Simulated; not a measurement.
Theory: DFT PBE, scalar-relativistic, plane waves, PAW. Settings: cutoff 420 eV, Γ-centred meshes spaced at most about 0.3 Å⁻¹, and about 0.25 Å⁻¹ or finer for metals (2π included), Gaussian smearing. No spin polarisation.

All energies are static (0 K, no zero-point motion).

Two relaxed structures of Sc3SbP2:

A. Space group P-4m2 (No. 115), tetragonal, a = 3.902 Å, c = 7.833 Å. Sc on a site of symmetry -4m2 has 4 Sb at 2.76 Å, 4 P at 3.13 Å and 4 Sc at 3.39 Å; Sc on a site of symmetry 2mm has 1 P at 2.60 Å, 4 P at 2.78 Å, 2 Sb at 3.39 Å and 6 Sc at 3.39–3.58 Å; around Sb lie 4 Sc at 2.76 Å, 4 P at 3.13 Å and 4 Sc at 3.39 Å; P has 1 Sc at 2.60 Å, 4 Sc at 2.78 Å, 2 Sb at 3.13 Å and 2 Sc at 3.13 Å.

B. Space group P-3m1 (No. 164), trigonal, a = 3.706 Å, c = 11.943 Å. Sc on a site of symmetry 3m has 3 P at 2.59 Å, 1 Sb at 2.85 Å and 1 Sc at 3.12 Å; Sc on a site of symmetry -3m has 6 P at 2.70 Å and 2 Sc at 3.12 Å; Sb has 2 Sc at 2.85 Å; P has 6 Sc at 2.59–2.70 Å.

Question: Which form is favoured at zero pressure, and by what margin per atom?

Answer: A is lower, by 109 meV/atom. A has space group P-4m2 (No. 115), 19.9 Å³/atom and no gap on its mesh; B has space group P-3m1 (No. 164), 23.7 Å³/atom and no gap. Counting P or Sb atoms around Sc (for each partner element, those within 1.25 times its shortest distance or 1.15 times the sum of covalent radii, where it is the nearest in units of that sum or under 1.3; a plus sign parts groups by distance over the sum of covalent radii; a slash parts the counts of unlike sites), A has Sc 7/4+4 and B has Sc 4/6. The denser one is the lower, and pressure would at first widen the difference. Both come from invented guesses. Shaken at random and relaxed again, B falls into a cell with space group R-3m (No. 166), 0.32 eV/atom lower, so it is a saddle point or a shallow minimum. The lowest form computed isn't among them: it has space group R3m (No. 160), 20.8 Å³/atom and lies 272 meV/atom below the best shown.

These runs have no spin–orbit coupling, which can matter for Sb. Cells without such a test can be saddle points. Some structure types and database cells were kept out of the candidates from the start, so a known form may be missing.
